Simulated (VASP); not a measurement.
Input of a VASP 6.6.1 run:

INCAR

```
SYSTEM = TiS
PREC = Accurate ; ENCUT = 520
EDIFF = 1E-6 ; ISMEAR = 0
SIGMA = 0.05 ; LREAL = .False.
LASPH = .True. ; NELM = 60
ALGO = Fast ; ISIF = 2
LWAVE = .False. ; LCHARG = .False.
ISPIN = 2 ; MAGMOM = -0.65 0
LORBIT = 11 ; LMAXMIX = 4
LDAU = .True. ; LDAUTYPE = 2
LDAUL = 2 -1 ; LDAUU = 6 0
LDAUJ = 0 0 ; LDAUPRINT = 1
GGA = PE ; NBANDS = 20
```

File KPOINTS:

```
regular mesh
0
Gamma
  6 6 6
  0 0 0
```

Contents of POSCAR:

```
TiS
1.0
    0.0000000000      2.9609647500      2.9609647500
    2.9609647500      0.0000000000      2.9609647500
    2.9609647500      2.9609647500      0.0000000000
Ti S
1 1
Direct
    0.0000000000      0.0000000000      0.0000000000
    0.2500000000      0.2500000000      0.2500000000
```

Potentials or basis: VASP PAW PBE potentials, release 64 (Ti_sv, S).

Run with:

```console
$ cat potpaw_PBE.64/Ti_sv/POTCAR potpaw_PBE.64/S/POTCAR > POTCAR
$ mpirun -np 1 vasp_std > vasp.out
```

(1) Estimate the net moment.

(2) Predict the band gap on the k mesh.

Results:

(1) -2.00 μB per cell.

(2) none (metal or under the smearing width).

Run time: the PBE+U single point behind this (2 atoms in its input) took 40 s of wall time on one MPI rank of Intel Xeon Platinum 8488C (Sapphire Rapids). The host was shared, so the time is rough.
